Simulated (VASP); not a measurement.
# Zn2SnN2 (Immm) in VASP: relaxation of cell and atoms with PBE

Aim: the relaxation of cell and atoms of Zn2SnN2 with PBE.

All numbers are computed with VASP 6.6.1; they aren't measurements. Logs are shortened: lines on timing, memory, paths and dates and some standing lists are left out, and cuts for length are marked.

### 1 Starting point

The structure is orthorhombic, space group Immm (No. 71). Conventional cell: a = 3.500 Å, b = 3.676 Å, c = 11.342 Å, α = 90.00°, β = 90.00°, γ = 90.00°. Zn (site symmetry mm2) has 2 N at 1.95 Å as nearest neighbours. Sn (site symmetry mmm) is surrounded by 4 N at 2.44 Å. N (site symmetry mm2) has 2 Zn at 1.95 Å as nearest neighbours.

The cell was built by a generator and needn't be a form met in nature.

### 2 Relaxation of cell and atoms, PBE

The input, INCAR:

```
SYSTEM = Zn2SnN2
PREC     = Accurate       ! precision mode
ENCUT    = 520            ! plane-wave cutoff, eV
EDIFF    = 1E-6           ! SCF threshold, eV
ISMEAR   = 0              ! smearing method
SIGMA    = 0.1            ! smearing width, eV
LREAL    = .False.        ! projectors in reciprocal space
LASPH    = .True.         ! aspherical terms in the spheres
NELM     = 120            ! most SCF steps
ALGO     = Normal         ! electronic algorithm
ISIF     = 3              ! what is computed and relaxed
LWAVE    = .False.        ! write WAVECAR
LCHARG   = .False.        ! write CHGCAR
GGA      = PE             ! functional
IBRION   = 2              ! ionic algorithm
NSW      = 90             ! ionic steps
EDIFFG   = -0.01          ! ionic threshold
KPAR     = 8
```

The input, KPOINTS:

```
regular mesh
0
Gamma
  12 12 12
  0 0 0
```

The input, POSCAR:

```
Zn2SnN2
1.0
   -1.7500000000      1.8380000000      5.6710000000
    1.7500000000     -1.8380000000      5.6710000000
    1.7500000000      1.8380000000     -5.6710000000
Zn Sn N
2 1 2
Direct
    0.2085170200      0.7085170200      0.5000000000
    0.7914829800      0.2914829800      0.5000000000
    0.5000000000      0.0000000000      0.5000000000
    0.3495856100      0.3495856100      0.0000000000
    0.6504143900      0.6504143900      0.0000000000
```

Potentials or basis: VASP PAW PBE potentials, release 64 (Zn, Sn_d, N).

Command:

```console
$ cat potpaw_PBE.64/Zn/POTCAR potpaw_PBE.64/Sn_d/POTCAR potpaw_PBE.64/N/POTCAR > POTCAR
$ mpirun -np 8 vasp_std > vasp.out
```

OUTCAR:

```text
SYSTEM = Zn2SnN2
   PREC = Accurate
   ENCUT = 520
   EDIFF = 1E-6
   ISMEAR = 0
   LREAL = .False.
   LASPH = .True.
   NELM = 120
   ISIF = 3
   GGA = PE
   IBRION = 2
   NSW = 90
   EDIFFG = -0.01

 ion  position               nearest neighbor table
   1  0.209  0.709  0.500-   5 1.95   5 1.95   4 2.37   4 2.37   2 2.71   2 2.71   2 2.71   2 2.71
                             3 3.31
   2  0.791  0.291  0.500-   4 1.95   4 1.95   5 2.37   5 2.37   1 2.71   1 2.71   1 2.71   1 2.71
                             3 3.31
   3  0.500  0.000  0.500-   5 2.44   4 2.44   5 2.44   4 2.44   2 3.31   1 3.31
   4  0.350  0.350  0.000-   2 1.95   2 1.95   1 2.37   1 2.37   3 2.44   3 2.44
   5  0.650  0.650  0.000-   1 1.95   1 1.95   2 2.37   2 2.37   3 2.44   3 2.44

  LATTYP: Found a body centered orthorhombic cell.
 ALAT       =     3.5000000000
 B/A-ratio  =     1.0502857143
 C/A-ratio  =     3.2405714286

  Lattice vectors:

 A1 = (  -1.7500000000,   1.8380000000,   5.6710000000)
 A2 = (   1.7500000000,  -1.8380000000,   5.6710000000)
 A3 = (   1.7500000000,   1.8380000000,  -5.6710000000)

Analysis of symmetry for initial positions (statically):
=====================================================================
 Subroutine PRICEL returns:
 Original cell was already a primitive cell.

 Routine SETGRP: Setting up the symmetry group for a
 body centered orthorhombic supercell.

 Subroutine GETGRP returns: Found  8 space group operations
 (whereof  8 operations were pure point group operations)
 out of a pool of  8 trial point group operations.

The static configuration has the point symmetry D_2h.

Analysis of symmetry for dynamics (positions and initial velocities):
=====================================================================
 Subroutine PRICEL returns:
 Original cell was already a primitive cell.

 Routine SETGRP: Setting up the symmetry group for a
 body centered orthorhombic supercell.

 Subroutine GETGRP returns: Found  8 space group operations
 (whereof  8 operations were pure point group operations)
 out of a pool of  8 trial point group operations.

The dynamic configuration has the point symmetry D_2h.

 Subroutine INISYM returns: Found  8 space group operations
 (whereof  8 operations are pure point group operations),
 and found     1 'primitive' translations

----------------------------------------------------------------------------------------

                                     Primitive cell

  volume of cell :      72.9631

  direct lattice vectors                    reciprocal lattice vectors
    -1.750000000  1.838000000  5.671000000     0.000000000  0.272034820  0.088167872
     1.750000000 -1.838000000  5.671000000     0.285714286  0.000000000  0.088167872
     1.750000000  1.838000000 -5.671000000     0.285714286  0.272034820  0.000000000

  length of vectors
     6.212969097  6.212969097  6.212969097     0.285965937  0.299008740  0.394506776

  position of ions in fractional coordinates (direct lattice)
     0.208517020  0.708517020  0.500000000
     0.791482980  0.291482980  0.500000000
     0.500000000  0.000000000  0.500000000
     0.349585610  0.349585610  0.000000000
     0.650414390  0.650414390  0.000000000

  ion indices of the primitive-cell ions
   primitive index   ion index
                 1           1
                 2           2
                 3           3
                 4           4
                 5           5

----------------------------------------------------------------------------------------

 KPOINTS: regular mesh

Automatic generation of k-mesh.
 Grid dimensions read from file:
 generate k-points for:   12   12   12

 Generating k-lattice:

  Cartesian coordinates                     Fractional coordinates (reciprocal lattice)
     0.000000000  0.022669568  0.007347323     0.083333333  0.000000000  0.000000000
     0.023809524  0.000000000  0.007347323     0.000000000  0.083333333  0.000000000
     0.023809524  0.022669568  0.000000000     0.000000000  0.000000000  0.083333333

  Length of vectors
     0.023830495  0.024917395  0.032875565

  Shift w.r.t. Gamma in fractional coordinates (k-lattice)
     0.000000000  0.000000000  0.000000000

 Subroutine IBZKPT returns following result:
 ===========================================

 Found    280 irreducible k-points:

 Following reciprocal coordinates:
            Coordinates               Weight
  0.000000  0.000000  0.000000      1.000000
  0.083333  0.000000 -0.000000      4.000000
  0.166667  0.000000 -0.000000      4.000000
  0.250000  0.000000  0.000000      4.000000
  0.333333  0.000000 -0.000000      4.000000
  0.416667 -0.000000  0.000000      4.000000
[... 16 lines left out ...]
  0.250000  0.166667 -0.000000      8.000000
  0.333333  0.166667 -0.000000      8.000000
 [... further k-points ...]
   k-points           NKPTS =    280   k-points in BZ     NKDIM =    280   number of bands    NBANDS=     28
   number of dos      NEDOS =    301   number of ions     NIONS =      5
   total plane-waves  NPLWV = 110592
   dimension x,y,z NGX =    48 NGY =   48 NGZ =   48
   dimension x,y,z NGXF=    96 NGYF=   96 NGZF=   96
   ions per type =               2   1   2
   NGX,Y,Z   is equivalent  to a cutoff of  12.84, 12.84, 12.84 a.u.
   NGXF,Y,Z  is equivalent  to a cutoff of  25.69, 25.69, 25.69 a.u.
 SYSTEM =  Zn2SnN2
   PREC   = accura    normal or accurate (medium, high low for compatibility)
   ISTART =      0    job   : 0-new  1-cont  2-samecut
   ICHARG =      2    charge: 1-file 2-atom 10-const
   ISPIN  =      1    spin polarized calculation?
   LNONCOLLINEAR =      F non collinear calculations
   LSORBIT =      F    spin-orbit coupling
   LASPH  =      T    aspherical Exc in radial PAW
   ENCUT  =  520.0 eV  38.22 Ry    6.18 a.u.  11.55 11.55 11.55*2*pi/ulx,y,z
   NELM   =    120;   NELMIN=  2; NELMDL= -5     # of ELM steps
   EDIFF  = 0.1E-05   stopping-criterion for ELM
   LREAL  =      F    real-space projection
   EDIFFG = -.1E-01   stopping-criterion for IOM
   NSW    =     90    number of steps for IOM
   IBRION =      2    ionic relax: 0-MD 1-quasi-New 2-CG
   NFREE  =      1    steps in history (QN), initial steepest desc. (CG)
   ISIF   =      3    stress and relaxation
   ISYM   =      2    0-nonsym 1-usesym 2-fastsym
   POTIM  = 0.5000    time-step for ionic-motion
   TEBEG  =    0.0;   TEEND  =   0.0 temperature during run
   PSTRESS=    0.0 pullay stress
   NELECT =      48.0000    total number of electrons
   NUPDOWN=      -1.0000    fix difference up-down
   EMIN   =  10.00;   EMAX   =-10.00  energy-range for DOS
   EFERMI =   0.00;   METHOD = LEGACY
   ISMEAR =     0;   SIGMA  =   0.10  broadening in eV -4-tet -1-fermi 0-gaus
   EFERMI_NEDOS =   21; number of points for ismear=-14 and -15
   IALGO  =     38    algorithm
   IMIX   =      4    mixing-type and parameters
     AMIX     =   0.40;   BMIX     =  1.00
     AMIX_MAG =   1.60;   BMIX_MAG =  1.00
  volume/ion in A,a.u.               =      14.59        98.48
  Fermi-wavevector in a.u.,A,eV,Ry     =   1.423817  2.690624 27.582477  2.027255
  Thomas-Fermi vector in A             =   2.544374
   LORBIT       =      0    0 simple, 1 ext, 2 COOP (PROOUT), +10 PAW based schemes
   GGA     = PE    functional components
   LHFCALC =     F    Hartree Fock is set to
   AEXX    =    0.0000 exact exchange contribution
   IVDW    =     0    specifies the selected vdW correction
   LEPSILON=     F    determine dielectric tensor
   LRPA    =     F    only Hartree local field effects (RPA)
 conjugate gradient relaxation of ions
 non-spin polarized calculation
 Gauss-broadening in eV      SIGMA  =   0.10
  energy-cutoff  :      520.00
  volume of cell :       72.96
 maximum number of plane-waves:      1989
 NGX is ok and might be reduce to    48
   NGX = 23   NGY = 23   NGZ = 23

--------------------------------------- Ionic step        1  -------------------------------------------

 number of electron      48.0000013 magnetization

 Free energy of the ion-electron system (eV)
  ---------------------------------------------------
  ext. energy  EPLUGINS =         0.00000000
  ---------------------------------------------------
  free energy    TOTEN  =       -20.90099784 eV

  energy without entropy =      -20.89579463  energy(sigma->0) =      -20.89839623

------------------------ aborting loop because EDIFF is reached ----------------------------------------

  FORCE on cell =-STRESS in cart. coord.  units (eV):
  Direction    XX          YY          ZZ          XY          YZ          ZX
  --------------------------------------------------------------------------------------
  -------------------------------------------------------------------------------------
  Total        0.3565427     -0.1782785      0.1654570      0.0000000      0.0000000      0.0000000
  in kB        7.8292290     -3.9147707      3.6332275      0.0000000      0.0000000      0.0000000
  external PRESSURE =       2.5158953 kB  Pullay stress =       0.0000000 kB
[... 98 lines left out ...]
  FREE ENERGIE OF THE ION-ELECTRON SYSTEM (eV)
  ---------------------------------------------------
  free  energy   TOTEN  =       -20.9031139123 eV

  energy  without entropy=      -20.8978264628  energy(sigma->0) =      -20.90047019

[... ionic steps 4 to 15 ...]

--------------------------------------- Ionic step       16  -------------------------------------------

 number of electron      48.0000010 magnetization

------------------------ aborting loop because EDIFF is reached ----------------------------------------
[... 73 lines left out ...]
--------------------------------------- Ionic step       18  -------------------------------------------

 number of electron      48.0000009 magnetization

 Free energy of the ion-electron system (eV)
  ---------------------------------------------------
  ext. energy  EPLUGINS =         0.00000000
  ---------------------------------------------------
  free energy    TOTEN  =       -20.90491790 eV

  energy without entropy =      -20.90011005  energy(sigma->0) =      -20.90251397

 E-fermi :   4.9949     XC(G=0): -10.9437

 val. band max:        4.9947640269   @ k =   0.4167  -0.0000   0.0000
 cond. band min:       5.0004082093   @ k =   0.5000   0.5000   0.4167
 fundamental gap:      0.0056441823
 Fermi energy:         4.9949226843

 k-point     1 :       0.0000    0.0000    0.0000
  band No.  band energies     occupation
      1     -16.3618      2.00000
      2     -16.3207      2.00000
      3     -16.2919      2.00000
      4     -16.2728      2.00000
      5     -16.2593      2.00000
      6     -10.5246      2.00000
[... 733 lines left out ...]
     27       9.2681      0.00000
     28       9.9660      0.00000

 [... further k-points ...]

------------------------ aborting loop because EDIFF is reached ----------------------------------------

  FORCE on cell =-STRESS in cart. coord.  units (eV):
  Direction    XX          YY          ZZ          XY          YZ          ZX
  --------------------------------------------------------------------------------------
  -------------------------------------------------------------------------------------
  Total       -0.0017105     -0.0075237     -0.0304930     -0.0000000      0.0000000      0.0000000
  in kB       -0.0374024     -0.1645212     -0.6667882     -0.0000000      0.0000000      0.0000000
  external PRESSURE =      -0.2895706 kB  Pullay stress =       0.0000000 kB
[... 20 lines left out ...]
  FREE ENERGIE OF THE ION-ELECTRON SYSTEM (eV)
  ---------------------------------------------------
  free  energy   TOTEN  =       -20.9049178950 eV

  energy  without entropy=      -20.9001100530  energy(sigma->0) =      -20.90251397

 reached required accuracy - stopping structural energy minimisation
```

It took 19 min on 8 MPI ranks of Intel Xeon Platinum 8559C (Emerald Rapids), shared host; peak memory 0.78 GiB.

What came out:

```
Free energy                            : -20.9049 eV
Relaxed volume                         : 14.65 Å³/atom
Relaxed cell                           : a = 6.241 Å, b = 6.241 Å, c = 6.241 Å, α = 147.14°, β = 146.10°, γ = 47.93°
Space group after relaxing (to 0.05 Å) : Immm (No. 71)
Energy gained by relaxing              : 0.8 meV/atom
Ionic steps                            : 18
Pressure after relaxing                : 0.0 GPa
Largest force after relaxing           : 0.007 eV/Å
Band gap on the k mesh                 : none (metal or under the smearing width)
```

Forces in eV/Å, atoms in the order of the input:
```
Zn   0.000  0.000 -0.007
Zn   0.000  0.000  0.007
Sn   0.000  0.000  0.000
N    0.000  0.000 -0.006
N    0.000  0.000  0.006
```

The path:
| step | energy change (eV) | largest force (eV/Å) | pressure (GPa) | volume (Å³) |
| --- | --- | --- | --- | --- |
| 1 | 0.0000 | 0.0421 | 0.25 | 72.96 |
| 2 | -0.0015 | 0.0510 | -0.03 | 73.20 |
| 3 | -0.0021 | 0.0574 | -0.20 | 73.40 |
| 4 | -0.0022 | 0.0601 | -0.22 | 73.50 |
| 5 | -0.0029 | 0.0594 | 0.03 | 73.32 |
| 6 | -0.0030 | 0.0598 | 0.13 | 73.24 |
| 7 | -0.0030 | 0.0596 | 0.36 | 73.09 |
| 8 | -0.0031 | 0.0605 | 0.20 | 73.17 |
| 9 | -0.0035 | 0.0316 | 0.11 | 73.20 |
| 10 | -0.0037 | 0.0209 | 0.00 | 73.23 |
| 11 | -0.0037 | 0.0213 | -0.01 | 73.23 |
| 12 | -0.0037 | 0.0197 | 0.02 | 73.23 |
| 13 | -0.0038 | 0.0158 | 0.05 | 73.22 |
| 14 | -0.0038 | 0.0077 | 0.12 | 73.19 |
| 15 | -0.0038 | 0.0128 | 0.07 | 73.21 |
| 16 | -0.0039 | 0.0112 | -0.03 | 73.27 |
| 17 | -0.0039 | 0.0106 | -0.06 | 73.29 |
| 18 | -0.0039 | 0.0070 | -0.03 | 73.27 |

Final structure:
```yaml
crystal:
  lattice:
    - [-1.76542, 1.81940, 5.70278]
    - [1.76542, -1.81940, 5.70278]
    - [1.76542, 1.81940, -5.70278]
  atoms:
    - { symbol: Zn, position: [0.20794, 0.70794, 0.50000] }
    - { symbol: Zn, position: [0.79206, 0.29206, 0.50000] }
    - { symbol: Sn, position: [0.50000, 0.00000, 0.50000] }
    - { symbol: N, position: [0.35212, 0.35212, 0.00000] }
    - { symbol: N, position: [0.64788, 0.64788, 0.00000] }
```
